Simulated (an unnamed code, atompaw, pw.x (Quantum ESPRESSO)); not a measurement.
## Ge: does the PAW (atompaw) potential hold in the solid?

```
Element                 : germanium
Generator               : atompaw 4.2.0.5
Type                    : PAW
Functional              : PBE
Relativity              : scalar-relativistic
Frozen core             : [Ar] 3d10
Valence charge          : 4
Reference configuration : 4s2 4p2
Partial waves           : 4s (bound): rc 1.70 bohr; 4s channel at 2.95 Ry: rc 2.40 bohr; 4p (bound): rc 2.40 bohr; 4p channel at 3.95 Ry: rc 2.40 bohr; 4d channel at 0.35 Ry: rc 2.40 bohr
Local potential         : bessel scheme, radius 1.70 bohr
Core correction         : smooth core density matched at 1.24 bohr
Augmentation charge     : gaussian compensation charge, radius 1.94 bohr; PAW radius 2.40 bohr; waves and projectors: custom rrkj gramschmidtortho
```

Atomic tests: cutoffs needed: 10 Ry and 15 Ry (the cutoffs (Ry, on a coarse ladder) from which the occupation-weighted sum of valence levels, in a spherical-Bessel basis at the reference potential, stays within 10 and 1 mRy of its value at 400 Ry); ghost test: no extra level below or beside the all-electron valence levels (s, p, d, f tested) (spherical-Bessel basis up to 400 Ry, 20 bohr box); lowest eigenvalue of the overlap operator: 0.62 (p channel).

Crystal test: bcc Ge in pw.x 7.5, no spin, 14³ k-points, Fermi–Dirac smearing 0.01 Ry, cutoffs 40/400 Ry. The reference is all-electron LAPW (unnamed code) with the same functional, mesh and smearing; V0 and B0 come from Birch–Murnaghan fits to the pressures at five volumes. Errors are pseudo minus all-electron; Δ is the rms difference of the E(V) curves that follow from these fits, minima aligned, over ±6 % about the mean V0. Mesh and smearing are coarse, so the numbers serve the comparison and aren't converged zero-temperature values; the lattice is a test structure that the element need not adopt.

```csv
V (Å³/atom),P all-electron (GPa),P pseudo (GPa)
18.392,3.30,2.59
18.876,1.36,0.68
19.360,-0.33,-0.97
19.844,-1.80,-2.41
20.328,-3.08,-3.66
```

All-electron: a0 = 3.377 Å (V0 = 19.26 Å³/atom), B0 = 64.5 GPa.

Pseudopotential: mean pressure error (GPa): -0.65; a0 (Å): 3.366; a0 error (%): -0.34; B0 error (%): +2.5; Δ (meV/atom): 2.8.

Task: At the middle volume, how do free energy and pressure move when the wave cutoff is lowered (ecutrho held at 400 Ry)?

Result:

```json
{"cutoff (Ry)": "18", "shift of F (meV/atom)": "+6.8", "shift of P (GPa)": "+0.02"}
{"cutoff (Ry)": "24", "shift of F (meV/atom)": "+3.1", "shift of P (GPa)": "-0.09"}
{"cutoff (Ry)": "32", "shift of F (meV/atom)": "+0.2", "shift of P (GPa)": "+0.01"}
```

The 8 pw.x runs together took about 35 s on one core of a shared server CPU.
